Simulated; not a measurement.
Relaxed sheet of GaP (a trial structure of the honeycomb type), cell area A = 13.045 Å²:

```
Ga P
1.0
     3.88110    0.00000    0.00000
    -1.94055    3.36113    0.00000
     0.00000    0.00000   28.00000
Ga P
1 1
Direct
  0.33333 0.66667 0.50706
  0.66667 0.33333 0.49294
```

Method: DFT PBE+D3(BJ), scalar-relativistic, plane waves, PAW. Plane waves to 420 eV, a k mesh through Γ of 9×9×1 on the computed 2-atom cell and Gaussian smearing (0.02 eV); no spin polarisation. The sheet is isolated along c (Coulomb cut-off).

Under strain along x with y held, atoms relaxed, stress positive in compression; ΔE is the free energy at this smearing, of which the stress is the derivative:

```csv
strain (%),σxx (N/m),σyy (N/m),ΔE (meV/cell),thickness (Å)
-2,1.318,0.432,10.64,0.435
+2,-1.249,-0.414,10.26,0.362
```

**Question.** Which in-plane elastic constants follow from the stresses?

**Answer.** Central differences over Δε = 0.04 give C11 = 64.2 N/m from the stress along the strain and C12 = 21.1 N/m from the stress across it. The sheet is hexagonal, so C22 = C11: Poisson's ratio is C12/C11 = 0.33, Young's modulus (C11² − C12²)/C11 = 57 N/m and the shear modulus (C11 − C12)/2 = 21.5 N/m.

**Question.** Do the energies agree?

**Answer.** The second difference [ΔE(−ε) + ΔE(+ε)]/(A·ε²) = (10.64 + 10.26) meV/(13.045 Å² × 0.0004) × 16.02 N/m per eV/Å² = 64.2 N/m should equal C11 = 64.2 N/m; they differ by 0.0 %, so the two routes agree. The stress in compression and in tension differ in size because of the third-order constants.

**Question.** The unstrained thickness between the outer atoms is 0.395 Å. How does it respond?

**Answer.** d ln t/dε = (0.362 − 0.435)/(0.395 × 0.04) = -4.62: the sheet thins as it is stretched, as its bonds turn towards the plane.

**Question.** The gap on the k mesh is 2.043 eV at −2 %, 1.757 eV unstrained and 1.461 eV at +2 %. What is its slope?

**Answer.** On the stretched side -148 meV a percent, on the compressed side -143 meV a percent.

The sheet resists small in-plane strain, with C11 well above C12 and both positive, and its low buckling puts the bonding between planar and tetrahedral hybridisation. π overlap between third-row P and fourth-row Ga is too weak to hold the layer flat, while the polar σ bonds carry most of the stiffness. Stretching can therefore be met partly by opening the bond angles, which flattens the layer and spares the bonds some elongation.

The gap falls steadily from compression to tension. This probably reflects a conduction edge with antibonding Ga s–P s character, which drops as the overlap weakens. The nearly equal slopes on the two sides suggest that strain splitting of a degenerate band edge plays little part, since that would produce a kink at zero strain. The absolute gaps are probably too small, as is usual for a semilocal functional. The positive elastic constants support stability against small homogeneous in-plane strain only, not against phonons of finite wavevector.

Wall-clock times with 2 atoms in the input, where recorded: PBE+D3(BJ) relaxation (3 runs), 60 to 65 s each on one thread (processor not recorded); PBE+D3(BJ) cell relaxation, 73 s on one thread of Arm Neoverse V1. Launch command of the longest: `dft run input.yaml --threads 1 --pin off --max-ram 2560MiB --backend cpu --events-out ev --progress --plain --runs-dir out`. Each time covers all that its run computed. Some hosts were shared, so the times are rough. The program was a development build.
